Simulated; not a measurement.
A single layer of LaBi after relaxation:

```xyz
2
Lattice="5.3760 0.0000 0.0000 -2.6880 4.6558 0.0000 0.0000 0.0000 28.0000" Properties=species:S:1:pos:R:3 pbc="T T F"
La    0.0000    3.1038   14.0724
Bi    2.6880    1.5519   13.9276
```

These are results of an electronic-structure code, DFT PBE+D3(BJ), scalar-relativistic, plane waves, PAW, not measurements. Settings: cutoff 420 eV, Γ-centred mesh 6×6×1 on the computed 2-atom cell, Gaussian smearing of 0.02 eV; no spin polarisation. No periodic images along c.

```json
{
  "Band gap on the sampled k points": "1.25 eV",
  "Least direct gap": "1.43 eV",
  "Ionisation potential from the Kohn-Sham band edge": "3.77 eV (top face), 4.20 eV (bottom face)",
  "Electron affinity from the Kohn-Sham band edge": "2.52 eV (top face), 2.95 eV (bottom face)",
  "Bader charges (e)": "La1 1.48, Bi2 -1.48"
}
```

Path Γ–M–K–Γ, 16 steps a segment, one row in 2; levels in eV from the Fermi level, bands counted among those of the PAW valence electrons:

```tsv
k (1/Å)	point	band 11	band 12	band 13	band 14	band 15	band 16
0.000	Γ	-1.61	-1.61	-0.81	0.63	1.12	1.12
0.084		-1.63	-1.58	-0.82	0.65	1.11	1.12
0.169		-1.69	-1.50	-0.86	0.72	1.10	1.11
0.253		-1.76	-1.36	-0.91	0.81	1.09	1.10
0.337		-1.81	-1.20	-0.96	0.91	1.08	1.10
0.422		-1.83	-1.01	-1.00	1.00	1.08	1.10
0.506		-1.82	-1.05	-0.82	1.06	1.08	1.10
0.590		-1.80	-1.07	-0.68	1.06	1.09	1.10
0.675	M	-1.80	-1.08	-0.63	1.06	1.09	1.11
0.724		-1.79	-1.08	-0.63	1.06	1.09	1.10
0.772		-1.78	-1.08	-0.62	1.05	1.09	1.10
0.821		-1.75	-1.08	-0.62	1.04	1.08	1.10
0.870		-1.72	-1.08	-0.63	1.00	1.07	1.10
0.918		-1.69	-1.08	-0.63	0.96	1.06	1.09
0.967		-1.66	-1.08	-0.64	0.92	1.05	1.09
1.016		-1.63	-1.08	-0.65	0.89	1.04	1.08
1.064	K	-1.62	-1.08	-0.65	0.88	1.03	1.08
1.162		-1.66	-1.08	-0.65	0.92	1.05	1.08
1.259		-1.73	-1.07	-0.71	1.00	1.08	1.09
1.357		-1.80	-1.05	-0.86	1.04	1.07	1.09
1.454		-1.81	-1.09	-0.98	0.97	1.08	1.10
1.551		-1.78	-1.29	-0.93	0.86	1.09	1.10
1.649		-1.71	-1.46	-0.87	0.75	1.10	1.11
1.746		-1.64	-1.57	-0.82	0.66	1.11	1.12
1.843	Γ	-1.61	-1.61	-0.81	0.63	1.12	1.12
```

Spin-orbit coupling is left out, which matters for the bands of heavy elements. Empty f levels come out too low without a Hubbard U and can form the conduction band's edge or flat bands above it. The sheet is a generated trial structure of the honeycomb type, which may not exist.

Run time: the PBE+D3(BJ) single point behind this (2 atoms in its input) took 44 s (wall time) on 2 threads of Arm Neoverse V1, with a peak memory of 0.8 GiB. The command was `dft run input.yaml --threads 2 --pin off --max-ram 5632MiB --backend cpu --events-out ev --progress --plain --runs-dir out`. The host was shared, so the time is rough. The program was a development build.
